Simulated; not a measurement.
## CdS2 (Pa-3) at 2 levels of theory

One geometry, relaxed with PBE; plane waves with PAW potentials, scalar-relativistic. No spin polarisation. Gaps are the least over mesh and band path; pressure is positive in compression.

```yaml
crystal:
  lattice:
    - [6.40268, 0.00000, 0.00000]
    - [0.00000, 6.40268, 0.00000]
    - [0.00000, 0.00000, 6.40268]
  atoms:
    - { symbol: Cd, position: [0.00000, 0.50000, 0.50000] }
    - { symbol: Cd, position: [0.50000, 0.00000, 0.50000] }
    - { symbol: Cd, position: [0.50000, 0.50000, 0.00000] }
    - { symbol: Cd, position: [0.00000, 0.00000, 0.00000] }
    - { symbol: S, position: [0.90555, 0.09445, 0.59445] }
    - { symbol: S, position: [0.09445, 0.90555, 0.40555] }
    - { symbol: S, position: [0.09445, 0.59445, 0.90555] }
    - { symbol: S, position: [0.90555, 0.40555, 0.09445] }
    - { symbol: S, position: [0.59445, 0.90555, 0.09445] }
    - { symbol: S, position: [0.40555, 0.09445, 0.90555] }
    - { symbol: S, position: [0.59445, 0.59445, 0.59445] }
    - { symbol: S, position: [0.40555, 0.40555, 0.40555] }
```

```csv
level,cutoff (eV),k mesh,gap (eV),pressure (GPa)
PBE,420,4×4×4,1.14,0.0
```

**Question.** What comes out on the same cell with PBEsol?

**Answer.**
```csv
level,cutoff (eV),k mesh,gap (eV),pressure (GPa)
PBEsol,420,4×4×4,1.02,-3.4
```

The structure comes from a proposed guess; another structure or a mixture of phases may lie lower.

Wall time of the runs with 12 atoms in the input, where recorded: PBE cell relaxation (2 runs), 42 to 83 s each; PBEsol single point, 1.9 min; PBE single point, 2.5 min. They ran on one thread of Intel Xeon at 2.5 GHz (Skylake/Cascade Lake). Each time covers all that its run computed. The hosts were shared, so the times are rough. The program was a development build.
